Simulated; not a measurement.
## Vibrational response of SnO$_{2}$

The calculation used DFT PBE+D3(BJ), scalar-relativistic, plane waves, PAW. Plane waves to 420 eV; Γ-centred k mesh 10×10×6; fixed occupations. No spin polarisation. Phonons by linear response, acoustic sum rule imposed.

Equilibrium structure at this level:
```
Sn O
1.0
     2.78556   -1.60825    0.00003
     2.78556    1.60825    0.00003
     0.00008    0.00000    4.59330
Sn O
1 2
Direct
  0.00000 0.00000 0.00000
  0.66667 0.66667 0.77997
  0.33333 0.33333 0.22003
```

The cell was found from a structure generator's guess, not taken from experiment. Spin–orbit coupling is left out, which matters for heavy elements.

(1) Is this structure stable against zone-centre distortions?

(2) List the optical modes at Γ without the LO field (i marks imaginary ones).

## Answers

(1) Yes, at Γ: no optical mode is imaginary. Strains and other wave vectors aren't tested by this run.

(2)
```json
{"frequency (cm⁻¹)": "387", "degeneracy": "1", "IR intensity of the level ((D/Å)²/amu)": "18.84"}
{"frequency (cm⁻¹)": "387", "degeneracy": "1", "IR intensity of the level ((D/Å)²/amu)": "18.84"}
{"frequency (cm⁻¹)": "441", "degeneracy": "1", "IR intensity of the level ((D/Å)²/amu)": "0.00"}
{"frequency (cm⁻¹)": "441", "degeneracy": "1", "IR intensity of the level ((D/Å)²/amu)": "0.00"}
{"frequency (cm⁻¹)": "456", "degeneracy": "1", "IR intensity of the level ((D/Å)²/amu)": "3.84"}
{"frequency (cm⁻¹)": "488", "degeneracy": "1", "IR intensity of the level ((D/Å)²/amu)": "0.00"}
```

The PBE+D3(BJ) phonon run behind this needed 8.5 min (wall time) on one thread of Intel Xeon at 2.5 GHz (Skylake/Cascade Lake), with a peak memory of 1.2 GiB. Command: `dft run input.yaml --threads 1 --pin off --max-ram 2560MiB --backend cpu --events-out ev --progress --plain --runs-dir out`. The host was shared, and the program was a development build.
